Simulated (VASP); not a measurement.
GaF:

```
Ga F
1.0
     0.00000    2.57696    2.57696
     2.57696    0.00000    2.57696
     2.57696    2.57696    0.00000
Ga F
1 1
Cartesian
  1.2885 1.2885 1.2885
  0.0000 0.0000 0.0000
```

The cell was built by a generator and needn't be a form met in nature.

Base run:

| Property | Result |
| --- | --- |
| Program | VASP 6.6.1 |
| Functional | PBE |
| Potentials or basis | VASP PAW PBE potentials, release 64 (Ga_d, F) |
| Cutoff | 520 eV |
| k mesh | 9 × 9 × 9 |
| Occupations | fermi-dirac, width 0.05 eV |
| Spin | no spin polarisation |

Its results: band gap on the k mesh 1.01 eV, direct.

After a change of settings the same cell gave: band gap on the k mesh 1.15 eV, direct. Which change was it?
A. functional from PBE to MS2; further incar settings from ALGO = Normal; EDIFF = 1e-06 to ALGO = Normal; EDIFF = 1e-07
B. functional from PBE to r2SCAN
C. functional from PBE to AM05; further incar settings from ALGO = Normal; EDIFF = 1e-06 to ALGO = Normal; EDIFF = 1e-06; NBANDS = 17

B.

r2SCAN gives the wider gap, since meta-GGAs in the generalised Kohn-Sham scheme recover part of the derivative discontinuity.

Caveats: the mesh misses the band edges, which the band path finds closer together (some runs); an odd mesh through Γ misses points on the zone boundary, where band edges often lie (some runs).

Not every run made on this cell is shown here.

Run times: 11 timed runs behind this (inputs of 2 atoms) took 16 s to 3.3 min of wall time each (median 74 s), on one MPI rank of various Intel Xeon processors. Of these: PBE band structure (2 runs), 16 to 48 s each; r2SCAN single point, 85 s; AM05 band structure, 2 min; r2SCAN band structure, 2.9 min; MS2 band structure, 3.3 min. The times give a sense of scale, and aren't a controlled comparison. The hosts were shared, so the times are rough.
